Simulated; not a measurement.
# ZrSiS (P4/nmm): band structure

Does ZrSiS (P4/nmm) have a gap, and where are its band edges? A script is to give a band structure; the system is ZrSiS (P4/nmm).

Program: an electronic-structure code, driven from Python. Level of theory: DFT PBEsol, plane waves, PAW. These are calculated values, not measurements.

**1. The structure**

The structure is tetragonal, space group P4/nmm (No. 129). Conventional cell: a = 3.544 Å, b = 3.544 Å, c = 8.055 Å, α = 90.00°, β = 90.00°, γ = 90.00°. Zr (site symmetry 4mm) has 5 S at 2.65 to 2.82 Å and 4 Si at 2.82 Å as nearest neighbours. Around Si (site symmetry -4m2) lie 4 Si at 2.51 Å and 4 Zr at 2.82 Å. Around S (site symmetry 4mm) lie 5 Zr at 2.65 to 2.82 Å.

The script holds or builds the structure itself.

**2. The script**

Input file bands.py:

```python
# -*- coding: utf-8 -*-
'''Bands of ZrSiS along a path through the zone.'''

import warnings

import dft as az
import numpy as np

warnings.simplefilter('ignore', az.DeckWarning)

lattice = az.Lattice.of(
    (3.544, 0.0, 0.0),
    (0.0, 3.544, 0.0),
    (0.0, 0.0, 8.055),
)
sites = [
    ('Zr', (0.0, 0.5, 0.2725)),
    ('Zr', (0.5, 0.0, 0.7275)),
    ('Si', (0.0, 0.0, 0.0)),
    ('Si', (0.5, 0.5, 0.0)),
    ('S', (0.0, 0.5, 0.622)),
    ('S', (0.5, 0.0, 0.378)),
]
xtal = az.Crystal(lattice=lattice)
for symbol, position in sites:
    xtal = xtal.atom(symbol, position)

# vertices of the path, as fractions of the reciprocal vectors
path = [
    ('G', (0.0, 0.0, 0.0)),
    ('X', (0.0, 0.5, 0.0)),
    ('M', (0.5, 0.5, 0.0)),
    ('G', (0.0, 0.0, 0.0)),
    ('Z', (0.0, 0.0, 0.5)),
    ('R', (0.0, 0.5, 0.5)),
    ('A', (0.5, 0.5, 0.5)),
]
base = (
    xtal.calculation()
    .kpoints(spacing=0.22)
    .occupations('methfessel_paxton', width=0.15)
    .basis(420)
    .functional(az.Functional.PBESOL)
    .pseudopotentials('paw')
    .band_structure([point for _, point in path], intervals=10)
    .scf(extra_bands=8)
)
history = []
done = base.session().plan().execute(on_event=lambda event: history.append(event['data']['dr2_ev']) if event['event'] == 'scf_iter' else None)
summary = done.report
print('density residual by iteration (eV):', ' '.join(f'{value:.1e}' for value in history[:40]))

print(f'free energy      {summary["free_energy_ev"]:.5f} eV')
print(f'per atom         {summary["free_energy_ev"] / len(done.lattice.sites):.5f} eV')
print(f'SCF iterations   {summary["n_iterations"]}  (converged: {summary["converged"]})')

bands = done.band_structure()
fermi = bands.fermi_energy_ev
print(f'zero of the bands: {fermi:.3f} eV, the Fermi level found on the SCF mesh')
for spin, channel in enumerate(bands.channels):
    levels = channel.eigenvalues_ev - fermi
    crossing = [b for b in range(levels.shape[1]) if levels[:, b].min() < 0 < levels[:, b].max()]
    print(f'channel {spin}: bands that cross the Fermi level on this path:', [b + 1 for b in crossing] or 'none')
    shown = crossing or sorted(np.argsort(np.abs(levels).min(axis=0))[:2])
    for k, row in zip(bands.kpoints_frac, levels[:, shown]):
        print(f'{k[0]:7.3f} {k[1]:7.3f} {k[2]:7.3f}  ', ' '.join(f'{e:8.3f}' for e in row))
```

**3. Launch**

The run is started by

```bash
python bands.py
```

Output:

```text
density residual by iteration (eV): 5.5e-02 1.2e-02 1.8e-04 3.7e-06 1.5e-07 2.6e-09
free energy      -11278.08745 eV
per atom         -1879.68124 eV
SCF iterations   6  (converged: True)
zero of the bands: 12.725 eV, the Fermi level found on the SCF mesh
channel 0: bands that cross the Fermi level on this path: [22]
  0.000   0.000   0.000     -1.204
  0.000   0.050   0.000     -1.174
  0.000   0.100   0.000     -1.125
  0.000   0.150   0.000     -1.094
  0.000   0.200   0.000     -1.081
  0.000   0.250   0.000     -0.959
  0.000   0.300   0.000     -0.633
  0.000   0.350   0.000     -0.269
  0.000   0.400   0.000      0.091
  0.000   0.450   0.000     -0.212
  0.000   0.500   0.000     -0.596
  0.050   0.500   0.000     -0.883
  0.100   0.500   0.000     -1.445
  0.150   0.500   0.000     -1.871
  0.200   0.500   0.000     -1.979
  0.250   0.500   0.000     -2.060
  0.300   0.500   0.000     -2.128
  0.350   0.500   0.000     -2.176
  0.400   0.500   0.000     -2.199
  0.450   0.500   0.000     -2.205
  0.500   0.500   0.000     -2.205
  0.450   0.450   0.000     -2.182
  0.400   0.400   0.000     -2.108
  0.350   0.350   0.000     -1.977
  0.300   0.300   0.000     -1.793
  0.250   0.250   0.000     -0.836
  0.200   0.200   0.000     -0.030
  0.150   0.150   0.000     -0.756
  0.100   0.100   0.000     -1.076
  0.050   0.050   0.000     -1.146
  0.000   0.000   0.000     -1.204
  0.000   0.000   0.050     -1.233
  0.000   0.000   0.100     -1.319
  0.000   0.000   0.150     -1.457
  0.000   0.000   0.200     -1.639
  0.000   0.000   0.250     -1.856
  0.000   0.000   0.300     -2.097
  0.000   0.000   0.350     -2.115
  0.000   0.000   0.400     -2.110
  0.000   0.000   0.450     -2.107
  0.000   0.000   0.500     -2.106
  0.000   0.050   0.500     -1.996
  0.000   0.100   0.500     -1.707
  0.000   0.150   0.500     -1.366
  0.000   0.200   0.500     -1.000
  0.000   0.250   0.500     -0.606
  0.000   0.300   0.500     -0.197
  0.000   0.350   0.500      0.201
  0.000   0.400   0.500      0.262
  0.000   0.450   0.500     -0.003
  0.000   0.500   0.500     -0.361
  0.050   0.500   0.500     -0.622
  0.100   0.500   0.500     -1.131
  0.150   0.500   0.500     -1.636
  0.200   0.500   0.500     -2.003
  0.250   0.500   0.500     -2.220
  0.300   0.500   0.500     -2.327
  0.350   0.500   0.500     -2.342
  0.400   0.500   0.500     -2.294
  0.450   0.500   0.500     -2.233
  0.500   0.500   0.500     -2.205
```

Run time: 9.3 s. Hardware: 1 thread of Arm Neoverse V2, shared host; peak memory 0.46 GiB.

Lines on the test bed's own set-up are left out of the output.

A comment line of the script is reworded here; the code is as run.

**4. Size and end state of the run**

From the engine's report, whether the script printed it or not:

```tsv
item	value
SCF cycles in all	6
k-points solved	45
plane waves	1959
bands	30
valence electrons	44
free energy (eV)	-11278.08745
Fermi level (eV)	12.725
lowest empty less highest filled level on the mesh, by band count (eV)	-0.152
```

**5. The bands that the run computed**

The run's results hold a band table, bands.tsv.

bands.tsv at the labelled points (eV, zero at the Fermi level; the bands nearest the Fermi level):

```
point  band 19  band 20  band 21  band 22  band 23  band 24  band 25  band 26
    Γ    -2.28    -2.16    -2.16    -1.20     0.27     0.71     1.21     1.24
    X    -1.85    -1.85    -0.60    -0.60     0.75     0.75     2.18     2.18
    M    -3.83    -3.83    -2.21    -2.21     2.83     2.83     2.90     2.90
    Γ    -2.28    -2.16    -2.16    -1.20     0.27     0.71     1.21     1.24
    Z    -2.63    -2.58    -2.11    -2.11     1.16     1.27     1.27     1.38
    R    -2.01    -2.01    -0.36    -0.36     0.83     0.83     1.79     1.79
    A    -3.69    -3.69    -2.20    -2.20     1.21     1.21     2.91     2.91
```

**6. The same input on the command line**

The engine's input of that run, saved to a file, gives the whole log.

Input file input.yaml:

```yaml
crystal:
  lattice:
    - [3.544, 0.0, 0.0]
    - [0.0, 3.544, 0.0]
    - [0.0, 0.0, 8.055]
  atoms:
    - { symbol: Zr, position: [0.0, 0.5, 0.2725] }
    - { symbol: Zr, position: [0.5, 0.0, 0.7275] }
    - { symbol: Si, position: [0.0, 0.0, 0.0] }
    - { symbol: Si, position: [0.5, 0.5, 0.0] }
    - { symbol: S, position: [0.0, 0.5, 0.622] }
    - { symbol: S, position: [0.5, 0.0, 0.378] }
basis:
  ecutwfc: 420.0
kpoints:
  mp_grid: { kspacing: 0.22 }
  band_path:
    path:
      - [0.0, 0.0, 0.0]
      - [0.0, 0.5, 0.0]
      - [0.5, 0.5, 0.0]
      - [0.0, 0.0, 0.0]
      - [0.0, 0.0, 0.5]
      - [0.0, 0.5, 0.5]
      - [0.5, 0.5, 0.5]
    npoints: 10
hamiltonian:
  xc: pbesol
  pseudopotentials: { kind: paw }
scf:
  n_extra_bands: 8
  occupations: { method: methfessel_paxton, width: 0.15 }
```

The run is started by

```bash
dft run input.yaml --threads 1 --pin off --max-ram 3072MiB --backend cpu --events-out ev --progress --plain --runs-dir out
```

Output, shortened:

```text
Warning: RAYON_NUM_THREADS=1 ignored (pool sized by the plan → 1); use --threads N
scf.n_extra_bands = 8 over 22 filled bands (N_el = 44.0): the run solves 30 bands
[...]
Pseudopotentials: kind: paw
Pseudopotential: Zr, paw, valence charge 12, recommended cutoff 420 eV (normal), Zr.paw
Pseudopotential: Si, paw, valence charge 4, recommended cutoff 420 eV (normal), Si.paw
Pseudopotential: S, paw, valence charge 6, recommended cutoff 420 eV (normal), S.paw
Functional definition: PBEsol
[...]
Crystal: 6 atoms, lattice volume = 101.170 Å³
Basis set: ecut = 420 eV, 1959 PW (Γ)
Bands: 30, of which v1, the nominal top of the filled ones, is band 22 counted from 1 (21 counted from 0)
Symmetry: 16 space group operations
Space group: P4/nmm (ITA 129), of the structure as read, at distance tolerance 4.7e-5 Å
k-points: 45 of 324
[...]
SCF iter   1: F=—  HF=-11278.095685 eV  |F-HF|=—  |Δ(HF+E_count)|=         —  Δρ=5.84e-3  dr2=5.52e-2  ethr=1.77e-3  ⟨swp⟩=5.8  Hψ=6195  notcnv=0
[...]
SCF iter   6: F=-11278.087452 eV  HF=-11278.087452 eV  |F-HF|=1.15e-10  |Δ(HF+E_count)|=   2.90e-8  S|Δr|=    0.00e0  Δρ=1.56e-6  dr2=2.55e-9  ethr=2.27e-10  ⟨swp⟩=6.5  Hψ=4218  notcnv=0
[...]
NSCF: frozen V_eff on 61 k-points
SCF converged after 6 iterations
Stability not checked: this state was not tested for a lower state beside it, because cold or Methfessel-Paxton smearing, or corrected tetrahedra, fill the levels in a way that the test cannot read (fill_not_monotonic; see scf.lower_state_search)
Free energy (F): -11278.087452 eV
[...]
E sigma→0 (E₀):  -11278.087840 eV
Entropy (-TS):   0.001551 eV (0.259 meV/atom)
Fermi energy:    12.725033 eV
Step filling:    the computed levels leave a gap of 0.1057 eV = 0.7 smearing widths at the electron count; against every level under it full and every level over it empty, smearing changes F+E_penalty+E_count by +0.864 meV and its σ→0 estimate by +0.476 meV
[...]
--- Band table (eV; the first three rows and the last of 45) ---
[...]
```

It took 8.6 s on 1 thread of Arm Neoverse V2, shared host; peak memory 0.38 GiB.

Script and command line differ by 0.000 meV in the energy.

**7. Results**

| quantity | value |
| --- | --- |
| free energy | -11278.0875 eV (-1879.6812 eV/atom) |
| bands on the path | cross the Fermi level |

In words: The path shows bands through the Fermi level: a metal at this level of theory. Spin is left out of this run. The computed bands are complete only to about 3.2 eV above the Fermi level. Gaps and levels are Kohn-Sham values on a finite set of k-points, without spin-orbit coupling.
